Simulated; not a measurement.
**ZnO, before and after**

The cell of ZnO is invented: 4-connected net, two elements alternating (I-43m, No. 217). Its size is a rough estimate.

POSCAR.start

```
Zn O
1.0
    -2.76719    2.76719    2.76719
     2.76719   -2.76719    2.76719
     2.76719    2.76719   -2.76719
Zn O
4 4
Direct
  0.31720 0.31720 0.31720
  0.00000 0.00000 0.68280
  0.00000 0.68280 0.00000
  0.68280 0.00000 0.00000
  0.68280 0.68280 0.68280
  0.00000 0.00000 0.31720
  0.00000 0.31720 0.00000
  0.31720 0.00000 0.00000
```

These are results of an electronic-structure code, DFT PBE, scalar-relativistic, plane waves, PAW, not measurements. Cutoff 420 eV, Gaussian smearing, Γ-centred meshes. Cell and atoms relax first on a coarse mesh and then on a converged one. In between, the cell is made exact in the group found at 0.06 Å. The steps can't lower the symmetry of their start. No spin polarisation.

POSCAR.end

```
Zn O
1.0
    -3.13504    3.13504    3.13504
     3.13504   -3.13504    3.13504
     3.13504    3.13504   -3.13504
Zn O
4 4
Direct
  0.32953 0.32953 0.32953
  0.00000 0.00000 0.67047
  0.00000 0.67047 0.00000
  0.67047 0.00000 0.00000
  0.67626 0.67626 0.67626
  0.00000 0.00000 0.32374
  0.00000 0.32374 0.00000
  0.32374 0.00000 0.00000
```

The symmetry stays I-43m (No. 217). The volume per atom grows by 45.4 %, from 10.6 to 15.4 Å³. The shortest distance goes from 1.75 Å (Zn–O) to 1.88 Å (Zn–O). The energy falls by about 1.1 eV/atom (the start's value is from the coarse mesh).

```json
{
  "Volume per atom": "15.41 Å³",
  "Density": "4.39 g/cm³",
  "Energy over the elements": "−1.316 eV/atom",
  "Gap on the 6×6×6 mesh of the 8-atom cell": "1.34 eV"
}
```

The zero of energy is the elements' standard structures at the same level (O₂ as a molecule); no fitted shifts are applied. Whether it is stable depends on the other phases of the system, which aren't compared here.

The last run used Gaussian smearing of 0.02 eV. Kohn–Sham gaps at this level usually fall short of measured ones. A later test with randomly moved atoms came back to the same energy, though modes that don't fit the test's cell weren't probed. In all, the 3 runs took 54 s on 1 thread of Arm Neoverse V2, on a shared host.
